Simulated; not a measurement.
All numbers below come from an electronic-structure code, DFT PBE, scalar-relativistic, plane waves, PAW. Settings: cutoff 420 eV, Γ-centred meshes spaced at most about 0.3 Å⁻¹, and about 0.25 Å⁻¹ or finer for metals (2π included), Gaussian smearing. No spin polarisation in the final relaxations.

All energies are static (0 K, no zero-point motion). All come from trial cells, and lower structures may exist.

Question: Which of these relaxed structures of As₂O₅ is the lowest in energy?
A.

```
CELL_PARAMETERS angstrom
-2.42322 2.42322 4.20657
2.42322 -2.42322 4.20657
2.42322 2.42322 -4.20657
ATOMIC_POSITIONS crystal
As 0.29345 0.29345 0.00000
As 0.70655 0.70655 0.00000
O 0.93423 0.43423 0.86847
O 0.06577 0.93423 0.50000
O 0.43423 0.56577 0.50000
O 0.56577 0.06577 0.13153
O 0.50000 0.50000 0.00000
```

B.

```
CELL_PARAMETERS angstrom
4.42259 -2.26075 0.00000
4.42259 2.26075 0.00000
-1.73012 0.00000 4.26767
ATOMIC_POSITIONS crystal
As 0.30633 0.28752 0.29386
As 0.71248 0.69367 0.70614
O 0.43988 0.92042 0.01758
O 0.63163 0.05264 0.62171
O 0.07958 0.56012 0.98242
O 0.94736 0.36837 0.37829
O 0.38278 0.61722 0.50000
```

C.

```
CELL_PARAMETERS angstrom
8.13783 0.00000 0.00000
0.00000 8.13783 0.00000
0.00000 0.00000 3.54974
ATOMIC_POSITIONS crystal
As 0.21423 0.50000 0.00000
As 0.78577 0.50000 0.00000
As 0.50000 0.21423 0.00000
As 0.50000 0.78577 0.00000
O 0.23873 0.50000 0.50000
O 0.00000 0.50000 0.00000
O 0.29154 0.29154 0.00000
O 0.29154 0.70846 0.00000
O 0.76127 0.50000 0.50000
O 0.70846 0.29154 0.00000
O 0.70846 0.70846 0.00000
O 0.50000 0.23873 0.50000
O 0.50000 0.00000 0.00000
O 0.50000 0.76127 0.50000
```

Answer: B. It has space group C2 (No. 5); the next, A, with space group I422 (No. 97), lies 135 meV/atom higher. Counting O atoms around As (those within 1.25 times the shortest such distance or 1.15 times the sum of covalent radii), the lowest and the next both have As 5.

Cells relaxed within their symmetry can be saddle points. The C2 cell of As2O5 came from shaking the I422 one. The part of the Crystallography Open Database at hand lists As2O5 in space groups No. 19, 92; no cell shown has one of them. Some candidate types were left out of the draw beforehand, so a known form may be missing.

Time and hardware: 3 of the runs behind this (PBE cell relaxation; inputs of 7 to 14 atoms) took 35 s to 3.1 min of wall time each, on one thread of Intel Xeon 6975P-C (Granite Rapids) or Intel Xeon Platinum 8488C (Sapphire Rapids). Launch command: `dft run input.yaml --threads 1 --pin off --max-ram 2560MiB --backend cpu --events-out ev --progress --plain --runs-dir out`. The hosts were shared, so the times are rough. The program was a development build.
